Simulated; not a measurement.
Method: DFT PBE, scalar-relativistic, plane waves, PAW. All cells share a 420 eV cutoff and Γ-centred k meshes spaced at most about 0.3 Å⁻¹ (about 0.25 or finer for metals, 2π included). No spin polarisation.

These are static total energies at zero pressure.

Two relaxed structures of Hf₂Cl₅:

A.

```cif
data_structure
_symmetry_space_group_name_H-M 'P2/m'
_symmetry_Int_Tables_number 10
_cell_length_a 5.2914
_cell_length_b 4.9795
_cell_length_c 7.5310
_cell_angle_alpha 90.000
_cell_angle_beta 101.650
_cell_angle_gamma 90.000
_cell_volume 194.34
loop_
_atom_site_label
_atom_site_type_symbol
_atom_site_symmetry_multiplicity
_atom_site_Wyckoff_symbol
_atom_site_fract_x
_atom_site_fract_y
_atom_site_fract_z
_atom_site_occupancy
Hf1 Hf 2 m 0.36797 0.00000 0.15307 1
Cl1 Cl 2 n 0.33675 0.50000 0.16969 1
Cl2 Cl 2 m 0.86321 0.00000 0.17808 1
Cl3 Cl 1 g 0.50000 0.00000 0.50000 1
```

B.

```cif
data_structure
_symmetry_space_group_name_H-M 'C2/m'
_symmetry_Int_Tables_number 12
_cell_length_a 7.4302
_cell_length_b 13.6238
_cell_length_c 4.3488
_cell_angle_alpha 90.000
_cell_angle_beta 106.985
_cell_angle_gamma 90.000
_cell_volume 421.01
loop_
_atom_site_label
_atom_site_type_symbol
_atom_site_symmetry_multiplicity
_atom_site_Wyckoff_symbol
_atom_site_fract_x
_atom_site_fract_y
_atom_site_fract_z
_atom_site_occupancy
Hf1 Hf 4 i 0.36005 0.00000 0.18012 1
Cl1 Cl 2 a 0.00000 0.00000 0.00000 1
Cl2 Cl 8 j 0.65610 0.11263 0.32787 1
```

Problem. Which is lower in energy, and by how much?

Solution. B is lower, by 27 meV/atom. A has space group P2/m (No. 10), 27.8 Å³/atom and no gap on its mesh; B has space group C2/m (No. 12), 30.1 Å³/atom and no gap. Counting Cl atoms around Hf (those within 1.25 times the shortest such distance or 1.15 times the sum of covalent radii, 1.27 where that leaves under three), A has Hf 6 and B has Hf 7. Both come from invented guesses.

For metals, differences of a few meV/atom aren't resolved. No dispersion correction is applied, so the spacing and binding between layers, chains or molecules are poorly described (C2/m), and this can change margins and order among such cells. These runs have no spin–orbit coupling, which can matter for Hf. In P2/m, C2/m an odd number of electrons in the primitive cell allows no gap without spin; a larger cell or a magnetic state could open one. A magnetic state wasn't ruled out in cells without spin, among them P2/m, C2/m. Cells relaxed within their symmetry can be saddle points.
